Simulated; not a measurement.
## CsH, one cell by several methods

```
Cs H
1.0
     0.00000    3.49978    3.49978
     3.49978    0.00000    3.49978
     3.49978    3.49978    0.00000
Cs H
1 1
Direct
  0.00000 0.00000 0.00000
  0.25000 0.25000 0.25000
```

Atoms are numbered in the order listed.

The cell was built from the zincblende type and relaxed in the same program, and has space group F-43m; it needn't be a known or the stable phase.

Spin–orbit coupling is left out, though it moves levels of the heavy atoms by tenths of an eV or more.

All numbers are computed: DFT, PBE, PAW with the program's default frozen-core files, scalar-relativistic; DFT, PBE, all-electron PAW with datasets made for the crystal, scalar-relativistic; DFT, PBE, all-electron LAPW, scalar-relativistic.

For PAW: a Γ-centred 11×11×11 k mesh, Fermi–Dirac smearing of 0.05 eV, cutoff 420 eV, no spin polarisation. The crystal-made all-electron datasets (AE datasets) take a cutoff of 160 eV at this cell. LAPW targets a basis error of 0.5 meV/atom. The runs share mesh, smearing and spin set-up. Plane-wave (PAW) pressures include the program's estimate of the Pulay term.

Stress and pressure are positive in compression.

Levels count from the top of the valence band.

```tsv
quantity	PAW	AE datasets	LAPW
pressure (GPa)	0.00	0.00	0.00
band gap (eV)	2.873	2.873	2.873
highest filled level at U (eV)	-0.030	-0.030	-0.030
lowest empty level at U (eV)	3.361	3.362	3.362
highest filled level at Γ (eV)	-1.055	-1.055	-1.055
lowest empty level at Γ (eV)	4.152	4.152	4.152
highest filled level at X (eV)	-0.038	-0.038	-0.038
lowest empty level at X (eV)	2.873	2.873	2.873
```

PAW's pressure differs from the LAPW value by about 0.01 GPa or less.

Time and hardware: 3 timed runs behind this (inputs of 2 atoms) took 19 to 27 s of wall time each, on one thread of Intel Xeon Platinum 8259CL (Skylake/Cascade Lake). Launch command: `dft run input.yaml --threads 1 --pin off --max-ram 2048MiB --backend cpu --events-out ev --progress --plain --runs-dir out`. The hosts were shared with other jobs. The program was a development build.
